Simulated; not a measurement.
# NiHO2: one geometry, two states

An SCF can end in more than one state. Here NiHO2, a known structure type filled with other elements, at an estimated volume, is run from each state found earlier: which lies lowest, and what else changes?

Computed, not measured: unnamed code, DFT, PBE, with U_eff = 2.05 eV on Ni d and an intersite V, plane waves, PAW.

### Step 1. The cell

It takes space group Cmcm (No. 63, orthorhombic). Conventional cell: a = 3.046 Å, b = 12.451 Å, c = 3.852 Å, α = 90.00°, β = 90.00°, γ = 90.00°. Around Ni (site symmetry m2m) lie 6 O at 1.99 to 2.00 Å. O (site symmetry m2m) has 4 Ni at 1.99 to 2.00 Å as nearest neighbours. O (site symmetry m2m) is surrounded by 2 H at 1.34 Å. Around H (site symmetry 2/m) lie 2 O at 1.34 Å.

Coordinates:

```xyz
8
Lattice="-3.8518 0.0000 0.0000 0.0000 0.0000 3.0456 0.0000 6.2256 1.5228" Properties=species:S:1:pos:R:3 pbc="T T T"
Ni   -2.8888    2.2163    1.5228
Ni   -0.9629    4.0093    3.0456
O    -2.8888    3.5112    3.0456
O    -0.9629    2.7144    1.5228
O    -2.8888    0.9338    3.0456
O    -0.9629    5.2917    1.5228
H     0.0000    0.0000    0.0000
H    -1.9259    0.0000    0.0000
```

The states: A, Ni1 up, Ni2 down (collinear spin); B, Ni1 up, Ni2 up (collinear spin). Each run reads its own saved solution as saved_state.

### Step 2. Run from state A

The input, input.yaml:

```yaml
crystal:
  lattice:
    - [-3.85179659, 0.0, 0.0]
    - [0.0, 0.0, 3.04560591]
    - [0.0, 6.22557693, 1.52280295]
  symmetry: { detect: false, time_reversal: true }
  atoms:
    - { symbol: Ni, position: [0.75, 0.322, 0.356], spin: 2.0 }
    - { symbol: Ni, position: [0.25, 0.678, 0.644], spin: 2.0 }
    - { symbol: O, position: [0.75, 0.718, 0.564] }
    - { symbol: O, position: [0.25, 0.282, 0.436] }
    - { symbol: O, position: [0.75, 0.925, 0.15] }
    - { symbol: O, position: [0.25, 0.075, 0.85] }
    - { symbol: H, position: [0.0, 0.0, 0.0] }
    - { symbol: H, position: [0.5, 0.0, 0.0] }
kpoints:
  mp_grid: { grid: [5, 6, 6], shift: [0, 0, 0] }
  band_path:
    path:
      - [0.0, 0.0, 0.0]
      - [0.0, 0.0, 0.5]
      - [0.0, -0.47008437, 0.26495782]
      - [0.0, -0.52991563, -0.26495782]
      - [0.0, 0.0, 0.0]
      - [-0.5, 0.0, 0.0]
      - [-0.5, -0.52991563, -0.26495782]
      - [-0.5, -0.47008437, 0.26495782]
      - [-0.5, 0.0, 0.5]
      - [0.0, 0.0, 0.5]
      - [0.0, 0.0, 0.0]
    npoints: 6
magnetization:
  spin_polarized: true
scf:
  occupations: { method: fermi_dirac }
  lower_state_search: "off"
  max_iter: 200
hamiltonian:
  pseudopotentials: { kind: paw }
  xc: pbe
  hubbard:
    projectors: all-electron-ortho-atomic
    sites:
      - { species: Ni, l: d, u_eff: 2.05 }
      - { species: O, l: p, u_eff: 0.0 }
    v: [{ species: [Ni, O], l: [d, p], v: 1.28, r_cut: 2.387 }]
basis:
  ecutwfc: 420
  fft_grid_basis: typed
output:
  forces: true
  stress: true
  eigenvalues: true
  bader: true
  populations: true
  elf: true
  write_potential: true
  volumetric_format: npy
  dos:
    e_range: [-12, 8]
    de: 0.05
    projected: { site_lists: { H: [H], Ni: [Ni], O: [O] } }
checkpoint:
  read: saved_state
```

### Step 4. Run from state B

input.yaml: that of step 2 with these lines changed.

```diff
@@ -5,6 +5,5 @@
     - [0.0, 6.22557693, 1.52280295]
-  symmetry: { detect: false, time_reversal: true }
   atoms:
-    - { symbol: Ni, position: [0.75, 0.322, 0.356], spin: 2.0 }
-    - { symbol: Ni, position: [0.25, 0.678, 0.644], spin: 2.0 }
+    - { symbol: Ni, position: [0.75, 0.322, 0.356] }
+    - { symbol: Ni, position: [0.25, 0.678, 0.644] }
     - { symbol: O, position: [0.75, 0.718, 0.564] }
@@ -15,18 +14,5 @@
     - { symbol: H, position: [0.5, 0.0, 0.0] }
+  symmetry: { detect: false, time_reversal: true }
 kpoints:
   mp_grid: { grid: [5, 6, 6], shift: [0, 0, 0] }
-  band_path:
-    path:
-      - [0.0, 0.0, 0.0]
-      - [0.0, 0.0, 0.5]
-      - [0.0, -0.47008437, 0.26495782]
-      - [0.0, -0.52991563, -0.26495782]
-      - [0.0, 0.0, 0.0]
-      - [-0.5, 0.0, 0.0]
-      - [-0.5, -0.52991563, -0.26495782]
-      - [-0.5, -0.47008437, 0.26495782]
-      - [-0.5, 0.0, 0.5]
-      - [0.0, 0.0, 0.5]
-      - [0.0, 0.0, 0.0]
-    npoints: 6
 magnetization:
```

(Steps that only read results are left out.)

**Question.** What will these runs give? Wanted: for each run, free energy; largest site moment; size of the net moment; gap; pressure; largest force.

**Answer**, as computed:

| state | free energy (meV/atom) | largest site moment (μB) | size of the net moment (μB/cell) | gap (eV) | pressure (GPa) | largest force (eV/Å) | SCF cycles |
| --- | --- | --- | --- | --- | --- | --- | --- |
| A | 0.0 | 0.80 | 0.00 | metal | -12.7 | 2.24 | 22 |
| B | 3.5 | 0.90 | 1.99 | half-metal | -12.6 | 2.33 | 14 |

State A lies lowest, 3.5 meV per atom under state B. They differ in kind: A is a metal, B is a half-metal. The atoms are far from rest (forces to 2.3 eV/Å), so order and character hold for this geometry alone. Every run converged, so convergence alone does not show that a state is the lowest.

Caveats: the k mesh is coarse for a cell without a gap.

Of two timed runs behind this (inputs of 8 atoms), the shorter needed 94 s of wall time and the longer 2 min, on one thread (processor not recorded). The program was a development build.
